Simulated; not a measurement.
**Equation of state of molybdenum, simple cubic**

Level of theory: DFT, RPBE, plane waves (420 eV) with PAW, scalar-relativistic. The PAW files were generated under PBE, with cores re-solved for the functional.

The cell is scaled uniformly from the relaxed one, with fractional coordinates and shape fixed. Energies are extrapolated to zero smearing, pressures are those at the given smearing. Magnetic state: spin not included.

```tsv
V (Å³/atom)	E − E₀ (meV/atom)	P (GPa)
15.783	167.4	29.39
16.501	65.0	17.05
17.218	12.6	7.11
17.936	0.4	-0.90
18.653	20.6	-7.37
19.371	67.0	-12.58
20.088	134.4	-16.78
```

**Question.** Fit a third-order Birch-Murnaghan equation.

**Answer.** V₀ = 17.82 Å³/atom, B₀ = 185 GPa, B₀′ = 4.3.

Time and hardware: 7 timed runs behind this (RPBE equation of state) took 0.68 to 0.97 s of wall time each (median 0.71 s), on 2 threads (processor not recorded). The program was a development build.
